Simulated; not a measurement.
## Quadrupolar parameters in Zr3N4 under strain

The cell is an entry of the Crystallography Open Database (COD), relaxed with PBE at fixed cell and then changed (z compressed by 2 %, ions relaxed).

```yaml
crystal:
  lattice:
    - [-3.37000, 3.37000, 3.30260]
    - [3.37000, -3.37000, 3.30260]
    - [3.37000, 3.37000, -3.30260]
  atoms:
    - { symbol: Zr, position: [0.25000, 0.62266, 0.37266] }
    - { symbol: Zr, position: [0.37734, 0.25000, 0.62734] }
    - { symbol: Zr, position: [0.75000, 0.87734, 0.12734] }
    - { symbol: Zr, position: [0.12266, 0.75000, 0.87266] }
    - { symbol: Zr, position: [0.62500, 0.37500, 0.25000] }
    - { symbol: Zr, position: [0.87500, 0.12500, 0.75000] }
    - { symbol: N, position: [0.14241, 0.14113, 0.14142] }
    - { symbol: N, position: [0.85887, 0.50029, 0.00128] }
    - { symbol: N, position: [0.49971, 0.00098, 0.35858] }
    - { symbol: N, position: [0.99902, 0.85759, 0.49872] }
    - { symbol: N, position: [0.35759, 0.49902, 0.99872] }
    - { symbol: N, position: [0.64113, 0.64241, 0.64142] }
    - { symbol: N, position: [0.00029, 0.35887, 0.50128] }
    - { symbol: N, position: [0.50098, 0.99971, 0.85858] }
```

Atom numbers follow the list; atoms alike are taken as one site, whose name carries the number of the first.

Computed with an electronic-structure code: DFT, PBE, plane waves and PAW, scalar-relativistic, 420 eV cutoff, Γ-centred 6×6×6 k-points, Fermi–Dirac smearing 0.02 eV.

C_Q = eQV_zz/h, which is 24.18 MHz for Q = 1 b and V_zz = 10²¹ V/m²; η = (V_xx − V_yy)/V_zz.

Zr-91: I = 5/2, Q = -176.0 mb; ¹⁴N: I = 1, Q = 20.44 mb. Quadrupole moments are those of Pyykkö's year-2017 table.

Question: Give the quadrupolar parameters of the distinct sites.

Answer: 

| site | atoms (order as listed) | first shell | V_zz (10²¹ V/m²) | η | C_Q (MHz) |
| --- | --- | --- | --- | --- | --- |
| Zr1 | 1, 2, 3, 4 | 8 N at 2.21–2.44 Å | 9.66 | 0.34 | -41.1 |
| Zr5 | 5, 6 | 8 N at 2.25–2.39 Å | 6.26 | 0.00 | -26.6 |
| N | 7, 8, 9, 10, 11, 12, … | 6 Zr at 2.21–2.44 Å | 0.56 | 0.75 | 0.279 |

An axis of threefold or higher order runs through Zr5, so V_zz lies along it and η is zero.

Without spin–orbit coupling (the program notes it for Zr) the gradients can shift by some per cent, and by up to a factor of two, as the program warns. With a gap of 0.7 eV on this mesh, small gradients can still move by 0.1 × 10²¹ V/m² or more as the k-mesh gets denser. At this changed cell the PBE pressure is 9 GPa.

The relaxation (5 steps) took 33 s of wall time (2 min of CPU time) and 0.82 GiB at its peak, on 4 threads of Intel Xeon Platinum 8259CL CPU @ 2.50GHz (Skylake/Cascade Lake) (x86_64; 16 cores open to the job, memory cap 8.0 GiB, no GPU), a shared host with a load of 0.6 a core.
